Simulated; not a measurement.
ZrSe2 in the CdI2-type structure

Level of theory: DFT, PBE, scalar-relativistic, no spin polarisation; plane waves to 420 eV with PAW datasets, 10×10×6 k-mesh, Gaussian smearing of 0.05 eV; PAW files: the program's generated set soft_2.

```xyz
3
Lattice="3.7989 0.0000 0.0000 -1.8994 3.2899 0.0000 0.0000 0.0000 6.8214" Properties=species:S:1:pos:R:3 pbc="T T T"
Zr    0.0000    0.0000    0.0000
Se    0.0000    2.1933    1.5828
Se    1.8994    1.0966    5.2387
```

The compound is reported in the structure type of the start.

The geometry was relaxed with PBE and stays fixed; the gap of the first row includes a band path, the others are on their meshes. A negative pressure means that the level wants a smaller cell.

```csv
level,k-mesh,gap (eV),P (GPa),rough cost (core-min)
PBE,10×10×6,0.41,0.0,–
r²SCAN,"10×10×6, 500 eV",0.72,-0.6,0.5
```

(1) One more run on this cell gave a gap of 0.32 eV, a pressure of -4.4 GPa. Which level was it?
A. LDA (10×10×6)
B. PBEsol (10×10×6)
C. HSE06 (6×6×4)
D. PBE with spin–orbit coupling (10×10×6)

(2) One more run on this cell gave a gap of 1.06 eV, a pressure of -1.0 GPa. Which level was it?
A. HSE06 (6×6×4)
B. PBE with spin–orbit coupling (10×10×6)
C. PBEsol (10×10×6)
D. LDA (10×10×6)

Answers:

(1) A.

(2) A.

The levels offered and not asked for:
```json
{"level": "PBE with spin–orbit coupling", "k-mesh": "10×10×6", "gap (eV)": "0.25", "P (GPa)": "0.0", "rough cost (core-min)": "2"}
{"level": "PBEsol", "k-mesh": "10×10×6", "gap (eV)": "0.35", "P (GPa)": "-2.6", "rough cost (core-min)": "0.19"}
```

**Why the levels differ.**

The pressures rise from LDA over PBEsol to PBE. The gradient terms favour an uneven density and so weaken the binding; PBEsol's are smaller than PBE's, and LDA has none.

Spin–orbit coupling narrows the gap on the mesh by 0.15 eV: it mixes and splits the levels near the band edges, and the outer parts move into the gap.

HSE06 widens the gap from 0.41 to 1.06 eV (meshes differ): its quarter of short-range exact exchange removes part of the self-interaction that holds occupied states too high in PBE.

The structure is built of weakly bound layers, and this functional has no dispersion term, so their spacing and all that hangs on it (volume, the soft elastic constants, low modes, dielectric constants) are poorly given.

The hybrid's mesh is coarser. The hybrid's pressure is less tightly converged. Pressures are a third of the stress tensor's trace; costs are rough, on shared cores (Arm Neoverse V1).
